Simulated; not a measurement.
Cu Kα1 powder pattern (kinematic, no thermal factors).
| 2θ (°) | relative intensity |
| --- | --- |
| 17.07 | 42 |
| 24.89 | 22 |
| 30.34 | 32 |
| 33.92 | 10 |
| 34.53 | 10 |
| 38.21 | 18 |
| 42.53 | 100 |
| 43.03 | 96 |
| 46.14 | 15 |
| 49.18 | 64 |
| 51.07 | 29 |
| 52.87 | 5 |
| 54.24 | 5 |
| 55.89 | 11 |
| 59.28 | 3 |
| 62.73 | 4 |
| 63.12 | 4 |
| 64.31 | 2 |
| 65.54 | 8 |
| 70.09 | 9 |
| 71.39 | 10 |
| 72.82 | 9 |
| 73.62 | 37 |
| 74.03 | 2 |
| 76.58 | 3 |
| 76.92 | 2 |
| 78.32 | 2 |
| 79.50 | 5 |
| 80.57 | 1 |
| 81.77 | 2 |
| 82.81 | 2 |
| 83.12 | 2 |
| 86.45 | 2 |
| 87.12 | 24 |
| 88.15 | 23 |

The pattern is computed from a structure relaxed with DFT PBE, scalar-relativistic, plane waves, PAW. Collinear spin, ending at 2.4 μB a primitive cell. Its elements are Ni, Pt.

**Question.** Give the structure.

**Answer.** Ni3Pt.
Space group Pmmm (No. 47). a = 2.641 Å, b = 3.574 Å, c = 5.191 Å, α = 90.00°, β = 90.00°, γ = 90.00°
```tsv
atom	site	symmetry	x	y	z
Ni	2q	mm2	0.0000	0.0000	0.2362
Ni	1f	mmm	0.5000	0.5000	0.0000
Pt	1h	mmm	0.5000	0.5000	0.5000
```

A pattern alone doesn't exclude other cells with like lines; this is the one computed.

The structure comes from a generated guess; another structure or a mixture of phases may lie lower.

Time and hardware: of two of the runs behind this (inputs of 4 atoms), the shorter took 61 s of wall time and the longer 2.9 min, on 4 threads of Arm Neoverse V2. For example: PBE cell relaxation, 2.9 min. The hosts were shared, so the times are rough. The program was a development build.
